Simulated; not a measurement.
The elements of this relaxed trial crystal are hidden behind letters.

```
lattice vectors (Å)
   4.2611    0.0000    0.0000
  -2.1306    3.6902    0.0000
   0.0000    0.0000   21.0936
fractional positions
X 0.6667 0.3333 0.1643
X 0.3333 0.6667 0.3365
X 0.3333 0.6667 0.6643
X 0.6667 0.3333 0.8365
Z 0.6667 0.3333 0.5003
Z 0.3333 0.6667 0.0003
Q 0.6667 0.3333 0.6189
Q 0.6667 0.3333 0.2910
Q 0.3333 0.6667 0.4640
Q 0.3333 0.6667 0.1189
Q 0.3333 0.6667 0.7910
Q 0.6667 0.3333 0.9640
```

The calculation used DFT PBE, scalar-relativistic, plane waves, PAW. The final run on the 12-atom cell used 420 eV, a Γ-centred 12×12×2 mesh, 0.10 eV smearing and no spin polarisation.

- Space group: P6_3mc (No. 186)
- Conventional cell: a = 4.261 Å, c = 21.094 Å
- Volume per atom: 27.64 Å³
- Density: 5.25 g/cm³
- Formation energy: −0.24 eV/atom
- Gap on the 12×12×2 mesh of the 12-atom cell: 0 eV (the bands meet within 0.015 eV)

Energies are uncorrected and count from the elements' standard states at the same level.

Question: X is a p-block element of period 5, Z is a p-block element of period 4 and Q is a p-block element of period 4. Which elements are they?

Answer: X = In, Z = Ga, Q = As, so the formula is In2GaAs3. Density times volume gives a mean mass of 5.25 × 27.64/1.6605 = 87.4 u per atom, and this set has 87.4 u. Around In on its first site lie 4 As at 2.64–2.67 Å; around Ga lie 4 As at 2.50–2.58 Å; around As on its first site lie 1 Ga at 2.50 Å and 3 In at 2.64 Å; 3 more sites not described. Other sets within the hints have nearly the same mass, so mass alone doesn't settle it; this one was computed.

The zero gap may come from the functional, which often closes small gaps. Symmetry constrained the relaxation, so the result can be a saddle point. Another cell of the same search, in Imm2, lies 24 meV/atom lower, so this cell isn't the stable form at this level.

Cost: 3 of the runs behind this (PBE cell relaxation; inputs of 6 to 12 atoms) took 1.7 to 9.8 min of wall time each, on one thread of Intel Xeon at 2.7 GHz. Launch command: `dft run input.yaml --threads 1 --pin off --max-ram 2560MiB --backend cpu --events-out ev --progress --plain --runs-dir out`. The hosts were shared with other jobs. The program was a development build.
